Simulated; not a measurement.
Sn started on a Mg site next to an O vacancy in rocksalt MgO, 63 atoms, charge 0

All numbers come from an electronic-structure code (PAW, plane waves, no spin–orbit coupling) at the single k point (¼, ¼, ¼) without its symmetry partners. The atoms were relaxed with PBEsol in a fixed cell; other functionals are single points on those atoms unless said otherwise. The valence top and gap of the host come from its small cell on a dense mesh, with the band extrema sought between the mesh points, lined up by the mean potential, PBEsol gap 4.62 eV, HSE06 gap 6.46 eV.

Cell: a = 8.429 Å, b = 8.429 Å, c = 8.429 Å, α = 90.00°, β = 90.00°, γ = 90.00°.

Nearest atoms after relaxation, from the placed atom (for vacancies from the middle of the vacant sites): O at 2.28 Å, O at 2.28 Å, O at 2.30 Å, O at 2.30 Å, O at 2.54 Å, Mg at 2.93 Å, Mg at 2.93 Å, Mg at 2.93 Å.

Chemical potentials μ are those of reference phases of the elements at zero temperature by the same functional (the usual solids, diamond for C, grey Sn, and the molecules H2, N2, O2, F2, Cl2, Br2 and S8).

```
functional  E(defect) − E(host) − Σ nμ + q·E_VBM (eV)  monopole (eV)  alignment (eV)  formation energy at E_F = VBM (eV)  moment (μB)                       wall time, shared host
    PBEsol                                      12.15           0.00            0.00                               12.15  0 (no spin)  18 s on 8 threads of EPYC 9R45 (relaxation)
```

Q: Estimate the formation energy and moment that HSE06 gives on these atoms.

A: 13.08 eV at E_F = VBM, moment 0 (no spin).

HSE06 one-electron levels near the gap (the ten most localised at most), from the host's valence top:

```csv
level (eV),spin,filling,atoms sharing it,element of the atom with most weight
-0.04,both,2.00,30.8,spread
-0.04,both,2.00,32.3,spread
1.42,both,2.00,9.9,Sn
4.56,both,2.00,9.3,Sn
```

All elements are taken at their own reference at once; growth conditions shift these energies, within the limits that competing phases set.

One k point and a cell of this size can leave errors of several tenths of an eV in such numbers.
